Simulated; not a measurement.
A free-standing Janus 2H monolayer of WSSe was relaxed with 5 functionals, cell and atoms free, the symmetry of the start kept (meshes: PBE 12×12×1, r2SCAN 12×12×1, PBEsol 12×12×1, LDA 12×12×1, HSE06 6×6×1). The structure was generated, not taken from experiment, and needn't be the ground state; spin polarisation is off.

The r2SCAN result:
```
W S Se
1.0
     3.24672    0.00000    0.00000
    -1.62336    2.81174    0.00000
     0.00000    0.00000   31.03517
W S Se
1 1 1
Direct
  0.33333 0.66667 0.29180
  0.66667 0.33333 0.34097
  0.66667 0.33333 0.23721
```
Two periodic directions, a and b.

The sheet's in-plane cell has a = 3.247 Å, b = 3.247 Å (γ = 120.0°), and its outermost atoms lie 3.22 Å apart along the normal. Around W lie 3 S at 2.42 Å and 3 Se at 2.53 Å; around S lie 3 W at 2.42 Å; around Se lie 3 W at 2.53 Å.

(1) What lattice does HSE06 give?

(2) What lattice does PBE give?

(3) Held at the r2SCAN cell, what mean stress do LDA and PBE find, and does its sign point to their own minimum?

## Answers

(1) a = 3.221 Å; the area differs by -1.6 % from r2SCAN's. Around W lie 3 S at 2.41 Å and 3 Se at 2.52 Å; around S lie 3 W at 2.41 Å; around Se lie 3 W at 2.52 Å.

(2) a = 3.253 Å; the area differs by +0.4 % from r2SCAN's. W is surrounded by 3 S at 2.43 Å and 3 Se at 2.54 Å; S is surrounded by 3 W at 2.43 Å; Se is surrounded by 3 W at 2.54 Å.

(3) Yes. LDA -3.88 N/m, and its relaxed area is -3.7 % from r2SCAN's; PBE +0.94 N/m, and its relaxed area is +0.4 % from r2SCAN's. Compression counts positive, so a positive stress asks for a larger cell.

Time and hardware: 7 timed runs behind this (inputs of 3 atoms) needed 7.8 to 84 s of wall time each (median 12 s), on 2 threads of AMD EPYC 7R13 (Zen 3), plus one NVIDIA H100 GPU for 5 of the runs. Among them: LDA single point, 7.8 s on 2 threads; HSE06 relaxation, 84 s on one NVIDIA H100 GPU, with 2 threads. The times give a sense of scale, and aren't a controlled comparison. The hosts were shared, and the program was a development build.
